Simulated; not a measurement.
# InAs: a single-point run

The task is a single-point run on InAs. The structure is shown as the input types it. The cell is built on a prototype (h-MgO type) and needn't be the phase found in nature.

Computed with an electronic-structure code (density functional or hybrid calculation with the settings of its input, plane waves (as first typed), unless a step's input says otherwise).

1 further run of the same task is left out (for a known fault of the program).

## (1) The starting structure

Symmetry: P6_3/mmc, No. 194, hexagonal system. The conventional cell has a = 4.608 Å, b = 4.608 Å, c = 5.996 Å, α = 90.00°, β = 90.00°, γ = 120.00°. In (site symmetry -6m2) has 5 As at 2.66 to 3.00 Å as nearest neighbours. Around As (site symmetry -6m2) lie 5 In at 2.66 to 3.00 Å.

Coordinates:

```xyz
4
Lattice="4.6076 0.0000 0.0000 -2.3038 3.9903 0.0000 0.0000 0.0000 5.9962" Properties=species:S:1:pos:R:3 pbc="T T T"
In    0.0000    2.6602    1.4991
In    2.3038    1.3301    4.4972
As    2.3038    1.3301    1.4991
As    0.0000    2.6602    4.4972
```

## (2) Input and run

input.yaml reads:

```yaml
crystal:
  lattice:
    - [4.6076318978, 0.0, 0.0]
    - [-2.3038159489, 3.9903262748, 0.0]
    - [0.0, 0.0, 5.9962437785]
  atoms:
    - { symbol: In, position: [0.3333333333, 0.6666666667, 0.25] }
    - { symbol: In, position: [0.6666666667, 0.3333333333, 0.75] }
    - { symbol: As, position: [0.6666666667, 0.3333333333, 0.25] }
    - { symbol: As, position: [0.3333333333, 0.6666666667, 0.75] }
kpoints:
  mp_grid: { grid: [6, 6, 4] }
hamiltonian:
  xc: pbesol
scf:
  occupations: { method: fermi_dirac, width: 0.02 }
  n_extra_bands: 5
  max_iter: 51
output:
  forces: true
  stress: true
  eigenvalues: true
basis:
  ecutrho_ratio: 2
```

Launch:

```sh
$ dft run input.yaml --threads 4 --pin off --max-ram 3686MiB --backend cpu --events-out ev --progress --plain --runs-dir out
```

**Question.** How will this run end, and is anything wrong with its input?

The run converged and reported no error, with warnings (cutoff below recommended). Its log warns: «basis.ecutrho_ratio = 2 (ecutrho = 840 eV) is below the records' recommended 1680 eV»

In the input, basis.ecutrho_ratio is 2. The density grid can't hold the products of the orbitals.

The test: delete basis.ecutrho_ratio (the default then holds).

Of two timed runs behind this (inputs of 4 atoms), the shorter took 1.7 s of wall time and the longer 2.2 s, on 4 threads (processor not recorded). Among them: PBEsol single point, 1.7 s. The program was a development build.
